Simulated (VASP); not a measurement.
# CdSe: energy along a vibration (SMASS = -2)

CdSe, I4mm (no. 107), 2 atoms in the cell. LDA, energy along a line of displacements; PAW potentials Cd, Se (LDA set).

Space group without the displacement: Fm-3m (no. 225); Mode: optical mode at Gamma along x; Step along the mode (Å): 0.01.

## Input

INCAR:
```
SYSTEM = CdSe
GGA = CA
PREC = Accurate
ENCUT = 420
EDIFF = 1E-7
ALGO = Normal
LREAL = .FALSE.
LASPH = .TRUE.
ISMEAR = 0
SIGMA = 0.03
ISYM = 0
LWAVE = .FALSE.
LCHARG = .FALSE.
IBRION = 0
SMASS = -2
POTIM = 1
NSW = 9
NELMIN = 4
IWAVPR = 11
KPAR = 2
```

KPOINTS:
```
Automatic mesh
0
Gamma
  7 7 7
  0 0 0
```

POSCAR:
```
CdSe
1.0
    0.0000000000      2.8739580000      2.8739580000
    2.8739580000      0.0000000000      2.8739580000
    2.8739580000      2.8739580000      0.0000000000
Cd Se
1 1
Direct
    0.0028715033     -0.0028715033     -0.0028715033
    0.4959124594      0.5040875406      0.5040875406

    0.0041262899   0.0000000000   0.0000000000
   -0.0058737101   0.0000000000   0.0000000000
```

Commands:
```
cat potpaw_LDA.64/Cd/POTCAR potpaw_LDA.64/Se/POTCAR > POTCAR
mpirun -np 2 vasp_std > vasp.out
```

## Result

- Harmonic frequency (THz, negative if unstable): 1.95
- Force constant (eV/Å²): 0.72
- Cubic term (eV/Å³): 0.0
- Quartic term (eV/Å⁴): 3

Energy along the mode:

| Displacement (Å) | Energy (meV) |
|---|---|
| -0.040 | 0.585 |
| -0.030 | 0.327 |
| -0.020 | 0.145 |
| -0.010 | 0.036 |
| 0.000 | 0.000 |
| 0.010 | 0.036 |
| 0.020 | 0.145 |
| 0.030 | 0.327 |
| 0.040 | 0.585 |

OSZICAR:
```
N       E                     dE             d eps       ncg     rms          rms(c)
DAV:   1     0.955020993822E+02    0.95502E+02   -0.81787E+03  4608   0.107E+03
DAV:   2    -0.314535017339E+01   -0.98647E+02   -0.94258E+02  5217   0.276E+02
DAV:   3    -0.692462708537E+01   -0.37793E+01   -0.37468E+01  5232   0.561E+01
DAV:   4    -0.693937495877E+01   -0.14748E-01   -0.14747E-01  4912   0.343E+00
DAV:   5    -0.693944041954E+01   -0.65461E-04   -0.65461E-04  5062   0.211E-01    0.531E+00
DAV:   6    -0.654890792680E+01    0.39053E+00   -0.75134E-01  5301   0.113E+01    0.445E+00
DAV:   7    -0.652622081520E+01    0.22687E-01   -0.10254E-01  4837   0.268E+00    0.214E+00
DAV:   8    -0.652186464248E+01    0.43562E-02   -0.98167E-03  4912   0.141E+00    0.163E-01
DAV:   9    -0.652164365313E+01    0.22099E-03   -0.11185E-03  5257   0.465E-01    0.358E-02
DAV:  10    -0.652163497626E+01    0.86769E-05   -0.97017E-05  4642   0.152E-01    0.310E-02
DAV:  11    -0.652163786454E+01   -0.28883E-05   -0.71377E-06  4872   0.290E-02    0.107E-02
DAV:  12    -0.652163732137E+01    0.54317E-06   -0.13580E-06  4809   0.142E-02    0.168E-03
[... left out ...]
      8 T=  1859. E= -.62815427E+01 F= -.65218952E+01 E0= -.65213846E+01  EK= 0.24035E+00 SP= 0.00E+00 SK= 0.00E+00
[... last step whole ...]
       N       E                     dE             d eps       ncg     rms          rms(c)
DAV:   1    -0.652147834661E+01    0.41681E-03   -0.20235E-01  4517   0.346E+00    0.681E-02
DAV:   2    -0.652163992148E+01   -0.16157E-03   -0.19465E-03  4732   0.349E-01    0.147E-02
DAV:   3    -0.652163819641E+01    0.17251E-05   -0.86666E-06  5032   0.280E-02    0.105E-02
DAV:   4    -0.652163729881E+01    0.89760E-06   -0.32656E-06  4712   0.118E-02    0.222E-03
DAV:   5    -0.652163733159E+01   -0.32783E-07   -0.54642E-07  4712   0.415E-03
      9 T=  1859. E= -.62812848E+01 F= -.65216373E+01 E0= -.65211269E+01  EK= 0.24035E+00 SP= 0.00E+00 SK= 0.00E+00
```

VASP 6.6.1 took 118 s on 2 cores (Intel Xeon Platinum 8259CL @ 2.50GHz (Skylake/Cascade Lake)), a shared host.
